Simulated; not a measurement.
CdO (zincblende): gap against strain (uniaxial along [111], other directions held)

CdO in the zincblende structure, relaxed with r2SCAN in a plane-wave code, then strained (uniaxial along [111], other directions held; changes of length per length, axes as in the cell below) with the atoms relaxed again within the symmetry that is left. Space group F-43m (No. 216), cubic; conventional cell a = 5.071 Å, 16.30 Å³ an atom. Cd has 4 O at 2.20 Å; O has 4 Cd at 2.20 Å. Note: simulated data, non-magnetic, for a generated structure that need not be the stable one.

```yaml
crystal:
  lattice:
    - [0.00000, 2.53572, 2.53572]
    - [2.53572, 0.00000, 2.53572]
    - [2.53572, 2.53572, 0.00000]
  atoms:
    - { symbol: Cd, position: [0.00000, 0.00000, 0.00000] }
    - { symbol: O, position: [0.25000, 0.25000, 0.25000] }
```

Gaps are the least over each mesh (HSE06 6×6×6 when unstrained) and the special points, which keep their unstrained names.

| strain (%) | gap, HSE06 (eV) | edges, HSE06 |
| --- | --- | --- |
| -5.0 | 0.976 | Γ |
| 0.0 | 0.990 | Γ |
| +5.38 | 0.934 | Γ |
| +5.64 | 0.929 | Γ |

Between zero and the nearest strains the slope of the HSE06 gap against strain is +0.003 eV per percent for negative and -0.011 for positive strain.

The runs are scalar-relativistic, without spin-orbit coupling.

The meshes of the hybrids are coarse, so their gaps aren't converged to the digits shown.

Run times: 4 timed runs behind this (HSE06 single point; inputs of 2 atoms) needed 24 to 72 s of wall time each, on 2 to 4 threads of AMD EPYC 7R43 (Zen 3), where recorded. Launch command of the longest: `dft run input.yaml --threads 2 --pin off --max-ram 2211MiB --backend cpu --events-out ev --progress --plain --runs-dir out`. Some hosts were shared, and the program was a development build.
